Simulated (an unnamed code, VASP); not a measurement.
# Cu4Si (Si/Cu(100)): VASP beside the unnamed code, part 2 of 2

Wanted: the spread between two codes on one cell, functional and k mesh. The structure shown is the start of the unnamed-code relaxation below; VASP solves that cell, so the two are compared at the walk's first step.

VASP 6.6.1 and the unnamed code.

So far: The structure; the unnamed code: relaxation, PBE; VASP: single point, PBE, start cell, pair 1.

## 4. Side by side

Known differences besides the potentials themselves: the data sets hold 80 valence electrons in the unnamed code (on its default PAW (the set named soft_2) files) and 48 in VASP; the cutoff is 420 eV in the unnamed code and 520 eV in VASP. Total energies have different zeros and are not compared.

Forces (eV/Å; atoms numbered as in POSCAR):

| atom | unnamed code x, y, z | VASP x, y, z |
| --- | --- | --- |
| Cu1 | 0.000, 0.000, 0.109 | 0.000, 0.000, 0.082 |
| Cu2 | 0.000, 0.000, -0.090 | 0.000, 0.000, -0.086 |
| Cu3 | 0.000, 0.000, -0.455 | 0.000, 0.000, -0.450 |
| Cu4 | 0.000, 0.000, -0.246 | 0.000, 0.000, -0.250 |
| Si5 | 0.000, 0.000, 0.683 | 0.000, 0.000, 0.704 |

The forces differ by 9.0 meV/Å r.m.s., which is 4.0 % of the r.m.s. force of 0.227 eV/Å (both taken over all components). Where the cell holds vacuum, a pressure given here is an average over it and none of the material.

## 5. The unnamed code: relaxation, PBE

The two programs are compared at the cell with which this relaxation starts, whose forces are those of its first step. This pair takes another composition, Cu8Si, with 18 atoms.

The structure compared here is the start of the unnamed-code relaxation; VASP solves that cell, so the two are compared at the walk's first step.

input.yaml

```yaml
crystal:
  lattice:
    - [5.1053109602, 0.0, 0.0]
    - [0.0, 5.1053109602, 0.0]
    - [0.0, 0.0, 25.1518907564]
  atoms:
    - { symbol: Cu, position: [0.25, 0.25, 0.3578259816] }
    - { symbol: Cu, position: [0.0, 0.0, 0.4295899702] }
    - { symbol: Cu, position: [0.25, 0.25, 0.5025995848] }
    - { symbol: Cu, position: [0.0, 0.0, 0.5732360044] }
    - { symbol: Cu, position: [0.25, 0.75, 0.3578259816] }
    - { symbol: Cu, position: [0.0, 0.5, 0.4295899702] }
    - { symbol: Cu, position: [0.25, 0.75, 0.5025995848] }
    - { symbol: Cu, position: [0.0, 0.5, 0.5732360044] }
    - { symbol: Cu, position: [0.75, 0.25, 0.3578259816] }
    - { symbol: Cu, position: [0.5, 0.0, 0.4295899702] }
    - { symbol: Cu, position: [0.75, 0.25, 0.5025995848] }
    - { symbol: Cu, position: [0.5, 0.0, 0.5732360044] }
    - { symbol: Cu, position: [0.75, 0.75, 0.3578259816] }
    - { symbol: Cu, position: [0.5, 0.5, 0.4295899702] }
    - { symbol: Cu, position: [0.75, 0.75, 0.5025995848] }
    - { symbol: Cu, position: [0.5, 0.5, 0.5732360044] }
    - { symbol: Si, position: [0.25, 0.25, 0.6421740184] }
    - { symbol: Si, position: [0.75, 0.75, 0.6421740184] }
kpoints:
  mp_grid: { grid: [6, 6, 1] }
hamiltonian:
  xc: pbe
scf:
  occupations: { method: fermi_dirac, width: 0.1 }
  convergence: { dr2_threshold: 1.0e-08 }
efield:
  axis: 3
  dipole_correction: true
  ramp_position: 0.97
  ramp_width: 0.06
relax:
  f_tol: 0.02
  max_steps: 60
  constraints: [{ sites: [0, 1, 4, 5, 8, 9, 12, 13] }]
output:
  dos: { projected: true, e_range: [-8, 4] }
  write_potential: true
  write_density: true
  volumetric_format: npy
  elf: true
```

On the command line:

```bash
dft run input.yaml --threads 4 --pin off --max-ram 16384MiB --backend cpu --events-out ev --progress --plain --runs-dir out
```

Numbers of over 12 decimals in the logs are rounded to 6 here.

What it wrote:

```text
[...]
Crystal: 18 atoms, lattice volume = 655.564 Å³
Basis set: ecut = 420 eV, 12757 PW (Γ), exchange–correlation on 72×72×360 points (8 copies of the dense FFT grid, shifted against one another)
Bands: 188, of which v1, the nominal top of the filled ones, is band 156 counted from 1 (155 counted from 0)
Symmetry: 16 space group operations
[...]
k-points: 10 of 36
[...]
- { symbol: Cu, position: [0.25, 0.25, 0.502335] }
    - { symbol: Cu, position: [0, 0, 0.575674] }
    - { symbol: Cu, position: [0.25, 0.750000, 0.357826] }
    - { symbol: Cu, position: [0.0, 0.5, 0.429590] }
    - { symbol: Cu, position: [0.25, 0.750000, 0.502094] }
    - { symbol: Cu, position: [0, 0.5, 0.575674] }
[...]
- { symbol: Cu, position: [0.750000, 0.750000, 0.357826] }
    - { symbol: Cu, position: [0.5, 0.5, 0.429590] }
    - { symbol: Cu, position: [0.750000, 0.750000, 0.502335] }
    - { symbol: Cu, position: [0.5, 0.5, 0.575674] }
    - { symbol: Si, position: [0.25, 0.25, 0.637339] }
    - { symbol: Si, position: [0.750000, 0.750000, 0.637339] }
```

Run time: 3.6 min. Hardware: 4 threads of Intel Xeon Platinum 8259CL at 2.50GHz (Skylake/Cascade Lake), shared host; peak memory 3.2 GiB.

## 6. VASP: single point, PBE, start cell, pair 2

The same cell, functional, mesh and smearing now go to VASP, with its own data sets.

INCAR

```
SYSTEM = Cu8Si
PREC = Accurate
ENCUT = 520
EDIFF = 1E-06
NELM = 120
ISMEAR = -1
SIGMA = 0.1
LREAL = .FALSE.
ALGO = Normal
GGA = PE
NBANDS = 114
LASPH = .TRUE.
LORBIT = 11
LWAVE = .FALSE.
LCHARG = .FALSE.
ISIF = 2
LDIPOL = .TRUE.
IDIPOL = 3
DIPOL = 0.5 0.5 0.485
LVHAR = .TRUE.
GGA_COMPAT = .FALSE.
NELMDL = -8
KPAR = 4
```

POSCAR

```
Cu8Si
1.0
    5.1053109602      0.0000000000      0.0000000000
    0.0000000000      5.1053109602      0.0000000000
    0.0000000000      0.0000000000     25.1518907564
Cu Si
16 2
Direct
    0.2500000039      0.2500000039      0.3578259816
    0.0000000039      0.0000000039      0.4295899702
    0.2500000039      0.2500000039      0.5025995907
    0.0000000039      0.0000000039      0.5732359901
    0.2500000039      0.7500000039      0.3578259816
    0.0000000039      0.5000000039      0.4295899702
    0.2500000039      0.7500000039      0.5025995907
    0.0000000039      0.5000000039      0.5732359901
    0.7500000039      0.2500000039      0.3578259816
    0.5000000039      0.0000000039      0.4295899702
    0.7500000039      0.2500000039      0.5025995907
    0.5000000039      0.0000000039      0.5732359901
    0.7500000039      0.7500000039      0.3578259816
    0.5000000039      0.5000000039      0.4295899702
    0.7500000039      0.7500000039      0.5025995907
    0.5000000039      0.5000000039      0.5732359901
    0.2500000039      0.2500000039      0.6421740280
    0.7500000039      0.7500000039      0.6421740280
```

KPOINTS

```
Automatic mesh
0
Gamma
6 6 1
0 0 0
```

Potentials, in the order of the species: Cu and Si (PBE family, release 64).

On the command line:

```bash
mpirun -np 4 vasp_std
```

What it wrote:

```text
[banner, memory and clock lines left out]
running    4 mpi-ranks, on    1 nodes
[...]
|                                                                             |
|               ----> ADVICE to this user running VASP <----                  |
|                                                                             |
|     You have a (more or less) 'large supercell' and for larger cells it     |
|     might be more efficient to use real-space projection operators.         |
|     Therefore, try LREAL= Auto in the INCAR file.                           |
|     Mind: For very accurate calculation, you might also keep the            |
|     reciprocal projection scheme (i.e. LREAL=.FALSE.).                      |
|                                                                             |

 LDA part: xc-table for (Slater+PW92), standard interpolation
 POSCAR, INCAR and KPOINTS ok, starting setup
[...]
entering main loop
       N       E                     dE             d eps       ncg     rms          rms(c)
DAV:   1     0.168080621031E+04    0.16808E+04   -0.76204E+04  2280   0.186E+03
DAV:   2     0.135528551462E+03   -0.15453E+04   -0.14894E+04  2280   0.417E+02
DAV:   3    -0.670694400115E+02   -0.20260E+03   -0.18929E+03  2390   0.203E+02
DAV:   4    -0.799936145346E+02   -0.12924E+02   -0.12482E+02  2778   0.637E+01
[...]
DAV:  32    -0.651632767003E+02   -0.60917E-05   -0.33887E-07  1486   0.461E-03    0.800E-04
DAV:  33    -0.651632787880E+02   -0.20877E-05   -0.96552E-08  1494   0.323E-03    0.574E-04
DAV:  34    -0.651632794639E+02   -0.67595E-06   -0.50456E-08  1448   0.204E-03
   1 F= -.65163279E+02 E0= -.65047327E+02  d E =-.231906E+00
```

OUTCAR, selected parts (step 6):

```text
  Total       -3.1407718     -3.1407718     -1.7543890      0.0000000      0.0000000      0.0000000
  in kB       -7.6759463     -7.6759463     -4.2876710      0.0000000      0.0000000      0.0000000
  external PRESSURE =      -6.5465212 kB  Pullay stress =       0.0000000 kB

 POSITION                                       TOTAL-FORCE (eV/Angst)
 -----------------------------------------------------------------------------------
      1.27633      1.27633      9.00000         0.000000      0.000000      0.105881
      0.00000      0.00000     10.80500        -0.000000     -0.000000     -0.084508
      1.27633      1.27633     12.64133        -0.000000      0.000000     -0.234199
      0.00000      0.00000     14.41797         0.000000      0.000000      0.670036
      1.27633      3.82898      9.00000        -0.000000      0.000000      0.069688
      0.00000      2.55266     10.80500        -0.000000      0.000000     -0.084508
      1.27633      3.82898     12.64133        -0.000000     -0.000000     -0.292979
      0.00000      2.55266     14.41797         0.000000     -0.000000      0.670036
      3.82898      1.27633      9.00000        -0.000000      0.000000      0.069688
      2.55266      0.00000     10.80500        -0.000000      0.000000     -0.084508
      3.82898      1.27633     12.64133        -0.000000     -0.000000     -0.292979
      2.55266      0.00000     14.41797         0.000000     -0.000000      0.670036
      3.82898      3.82898      9.00000         0.000000      0.000000      0.105881
      2.55266      2.55266     10.80500        -0.000000     -0.000000     -0.084508
[...]
-----------------------------------------------------------------------------------
    total drift:                               -0.000023     -0.000023     -0.003804

  FREE ENERGIE OF THE ION-ELECTRON SYSTEM (eV)
  ---------------------------------------------------
  free  energy   TOTEN  =       -65.1632794639 eV

  energy  without entropy=      -64.9313738127  energy(sigma->0) =      -65.04732664

[... 3 further parts left out ...]
[key lines of the parts left out:]
E-fermi :  -0.4610
```

## 7. Comparison

What differs besides the data sets and the points named for the pairs above, as far as they apply: the data sets hold 312 valence electrons in the unnamed code (on its default PAW (the set named soft_2) files) and 184 in VASP. Total energies have different zeros and are not compared.

Forces on 8 of the 18 atoms, those with the largest forces and the largest differences (eV/Å; atoms numbered as in POSCAR):

| atom | unnamed code x, y, z | VASP x, y, z |
| --- | --- | --- |
| Cu4 | 0.000, 0.000, 0.664 | 0.000, 0.000, 0.670 |
| Cu5 | 0.000, 0.000, 0.097 | 0.000, 0.000, 0.070 |
| Cu7 | 0.000, 0.000, -0.290 | 0.000, 0.000, -0.293 |
| Cu8 | 0.000, 0.000, 0.664 | 0.000, 0.000, 0.670 |
| Cu12 | 0.000, 0.000, 0.664 | 0.000, 0.000, 0.670 |
| Cu16 | 0.000, 0.000, 0.664 | 0.000, 0.000, 0.670 |
| Si17 | 0.000, 0.000, -0.855 | 0.000, 0.000, -0.819 |
| Si18 | 0.000, 0.000, -0.855 | 0.000, 0.000, -0.819 |

The forces differ by 10 meV/Å r.m.s., which is 4.0 % of the r.m.s. force of 0.254 eV/Å (both taken over all components). Where the cell holds vacuum, a pressure given here is an average over it and none of the material.

## 8. The unnamed code: relaxation, PBE

The two programs are compared at the cell with which this relaxation starts, whose forces are those of its first step. This pair takes another composition, Cu16Si, with 17 atoms.

The structure compared here is the start of the unnamed-code relaxation; VASP solves that cell, so the two are compared at the walk's first step.

Edit input.yaml of step 5 so:

```diff
@@ -23,3 +23,2 @@
     - { symbol: Si, position: [0.25, 0.25, 0.6421740184] }
-    - { symbol: Si, position: [0.75, 0.75, 0.6421740184] }
 kpoints:
```

On the command line:

```bash
dft run input.yaml --threads 4 --pin off --max-ram 16384MiB --backend cpu --events-out ev --progress --plain --runs-dir out
```

What it wrote:

```text
[...]
Crystal: 17 atoms, lattice volume = 655.564 Å³
Basis set: ecut = 420 eV, 12757 PW (Γ), exchange–correlation on 72×72×360 points (8 copies of the dense FFT grid, shifted against one another)
Bands: 185, of which v1, the nominal top of the filled ones, is band 154 counted from 1 (153 counted from 0)
Symmetry: 8 space group operations
[...]
k-points: 10 of 36
[...]
- { symbol: Cu, position: [0.25, 0.25, 0.502237] }
    - { symbol: Cu, position: [-0.00690977, -0.00690977, 0.574891] }
    - { symbol: Cu, position: [0.25, 0.750000, 0.357826] }
    - { symbol: Cu, position: [0.0, 0.5, 0.429590] }
    - { symbol: Cu, position: [0.25, 0.750000, 0.502700] }
    - { symbol: Cu, position: [-0.00690977, 0.506910, 0.574891] }
[...]
- { symbol: Cu, position: [0.750000, 0.750000, 0.357826] }
    - { symbol: Cu, position: [0.5, 0.5, 0.429590] }
    - { symbol: Cu, position: [0.750000, 0.750000, 0.501926] }
    - { symbol: Cu, position: [0.506910, 0.506910, 0.574891] }
    - { symbol: Si, position: [0.25, 0.25, 0.629493] }
```

Wall time 4.1 min (4 threads of Intel Xeon Platinum 8259CL at 2.50GHz (Skylake/Cascade Lake), shared host); peak memory 3.2 GiB.

## 9. VASP: single point, PBE, start cell, pair 3

The same cell, functional, mesh and smearing now go to VASP, with its own data sets.

Edit INCAR of step 6 so:

```diff
@@ -1,2 +1,2 @@
-SYSTEM = Cu8Si
+SYSTEM = Cu16Si
 PREC = Accurate
@@ -10,3 +10,3 @@
 GGA = PE
-NBANDS = 114
+NBANDS = 111
 LASPH = .TRUE.
@@ -18,3 +18,3 @@
 IDIPOL = 3
-DIPOL = 0.5 0.5 0.485
+DIPOL = 0.5 0.5 0.476
 LVHAR = .TRUE.
```

POSCAR

```
Cu16Si
1.0
    5.1053109602      0.0000000000      0.0000000000
    0.0000000000      5.1053109602      0.0000000000
    0.0000000000      0.0000000000     25.1518907564
Cu Si
16 1
Direct
    0.2500000509      0.2500000509      0.3578259816
    0.0000000979      0.0000000979      0.4295899702
    0.2500000509      0.2500000509      0.5025995907
    0.0000000979      0.0000000979      0.5732359901
    0.2500000509      0.7500000509      0.3578259816
    0.0000000979      0.5000000039      0.4295899702
    0.2500000509      0.7500000509      0.5025995907
    0.0000000979      0.5000000039      0.5732359901
    0.7500000509      0.2500000509      0.3578259816
    0.5000000039      0.0000000979      0.4295899702
    0.7500000509      0.2500000509      0.5025995907
    0.5000000039      0.0000000979      0.5732359901
    0.7500000509      0.7500000509      0.3578259816
    0.5000000039      0.5000000039      0.4295899702
    0.7500000509      0.7500000509      0.5025995907
    0.5000000039      0.5000000039      0.5732359901
    0.2500000509      0.2500000509      0.6421740280
```

KPOINTS is that of step 6.

On the command line:

```bash
mpirun -np 4 vasp_std
```

What it wrote:

```text
[banner, memory and clock lines left out]
running    4 mpi-ranks, on    1 nodes
[...]
[... a notice as in an earlier step ...]

 LDA part: xc-table for (Slater+PW92), standard interpolation
 POSCAR, INCAR and KPOINTS ok, starting setup
[...]
entering main loop
       N       E                     dE             d eps       ncg     rms          rms(c)
DAV:   1     0.162937868444E+04    0.16294E+04   -0.74430E+04  2220   0.186E+03
DAV:   2     0.125099415244E+03   -0.15043E+04   -0.14510E+04  2220   0.414E+02
DAV:   3    -0.628617547505E+02   -0.18796E+03   -0.17466E+03  2327   0.199E+02
DAV:   4    -0.737365870722E+02   -0.10875E+02   -0.10557E+02  2640   0.614E+01
[...]
DAV:  32    -0.600286773232E+02   -0.19125E-05   -0.19362E-07  1529   0.411E-03    0.489E-04
DAV:  33    -0.600286798439E+02   -0.25207E-05   -0.24220E-07  1531   0.396E-03    0.481E-04
DAV:  34    -0.600286807401E+02   -0.89620E-06   -0.54529E-08  1456   0.300E-03
   1 F= -.60028681E+02 E0= -.59916584E+02  d E =-.224193E+00
```

Hardware: 4 MPI ranks of Intel Xeon Platinum 8488C (Sapphire Rapids), shared host.

From OUTCAR (step 9):

```text
  Total       -3.3640220     -3.3640220     -2.4158754      0.0000000      0.0000000      0.0000000
  in kB       -8.2215627     -8.2215627     -5.9043225      0.0000000      0.0000000      0.0000000
  external PRESSURE =      -7.4491493 kB  Pullay stress =       0.0000000 kB

 POSITION                                       TOTAL-FORCE (eV/Angst)
 -----------------------------------------------------------------------------------
      1.27633      1.27633      9.00000        -0.000000     -0.000000      0.089308
      0.00000      0.00000     10.80500         0.027875      0.027875     -0.097697
      1.27633      1.27633     12.64133        -0.000000     -0.000000     -0.339156
      0.00000      0.00000     14.41797         0.072749      0.072749      0.558233
      1.27633      3.82898      9.00000        -0.000000     -0.000000      0.112399
      0.00000      2.55266     10.80500         0.027875     -0.027875     -0.097697
      1.27633      3.82898     12.64133        -0.000000     -0.000000     -0.114388
      0.00000      2.55266     14.41797         0.072749     -0.072749      0.558233
      3.82898      1.27633      9.00000        -0.000000     -0.000000      0.112399
      2.55266      0.00000     10.80500        -0.027875      0.027875     -0.097697
      3.82898      1.27633     12.64133        -0.000000     -0.000000     -0.114388
      2.55266      0.00000     14.41797        -0.072749      0.072749      0.558233
      3.82898      3.82898      9.00000        -0.000000     -0.000000      0.077014
      2.55266      2.55266     10.80500        -0.027875     -0.027875     -0.097697
[...]
-----------------------------------------------------------------------------------
    total drift:                               -0.000000     -0.000000     -0.003806

  FREE ENERGIE OF THE ION-ELECTRON SYSTEM (eV)
  ---------------------------------------------------
  free  energy   TOTEN  =       -60.0286807401 eV

  energy  without entropy=      -59.8044876318  energy(sigma->0) =      -59.91658419

[... 1 part as in an earlier step ...]

[... 2 further parts left out ...]
[key lines of the parts left out:]
E-fermi :  -0.7559
```

## 10. Comparison

What differs besides the data sets and the points named for the pairs above, as far as they apply: the data sets hold 308 valence electrons in the unnamed code (on its default PAW (the set named soft_2) files) and 180 in VASP. Total energies have different zeros and are not compared.

Forces on 8 of the 17 atoms, those with the largest forces and the largest differences (eV/Å; atoms numbered as in POSCAR):

| atom | unnamed code x, y, z | VASP x, y, z |
| --- | --- | --- |
| Cu3 | 0.000, 0.000, -0.346 | 0.000, 0.000, -0.339 |
| Cu4 | 0.078, 0.078, 0.544 | 0.073, 0.073, 0.558 |
| Cu5 | 0.000, 0.000, 0.138 | 0.000, 0.000, 0.112 |
| Cu8 | 0.078, -0.078, 0.544 | 0.073, -0.073, 0.558 |
| Cu9 | 0.000, 0.000, 0.138 | 0.000, 0.000, 0.112 |
| Cu12 | -0.078, 0.078, 0.544 | -0.073, 0.073, 0.558 |
| Cu16 | -0.078, -0.078, 0.544 | -0.073, -0.073, 0.558 |
| Si17 | 0.000, 0.000, -1.615 | 0.000, 0.000, -1.583 |

The forces differ by 9.5 meV/Å r.m.s., which is 3.4 % of the r.m.s. force of 0.281 eV/Å (both taken over all components). Where the cell holds vacuum, a pressure given here is an average over it and none of the material.

## 11. Summary of results

| Quantity | Value |
| --- | --- |
| r.m.s. force difference (single point, PBE, start cell, pair 1) | 4.0 % of the r.m.s. force |
| r.m.s. force difference (single point, PBE, start cell, pair 2) | 4.0 % of the r.m.s. force |
| r.m.s. force difference (single point, PBE, start cell, pair 3) | 3.4 % of the r.m.s. force |

What this shows: The r.m.s. force difference is 4.0 % of the r.m.s. force (single point, PBE, start cell, pair 2), beyond the 3 % picked in this series as the mark of a large difference. The data sets hold unlike numbers of valence electrons (80 in the unnamed code and 48 in VASP, 312 in the unnamed code and 184 in VASP and 308 in the unnamed code and 180 in VASP), so part of the differences may come from the potentials. 3 further pairs of this series are not shown here. How closely two codes agree says nothing of how well the functional describes the real material.

[Lines on the potential files, build, host, timing and source positions are cut from VASP's logs without a mark.]

[Logs are printed without paths, hosts, clocks, repeated set-up lines and the standing remarks that a program may print on its own settings, such as how far it seeks lower states.]

[Hosts, paths, dates, database ids (printed as entryN), source tags and the programs' standing remarks are cut or masked in the printed files.]

[VASP runs that did not converge can be left out without a line of their own.]
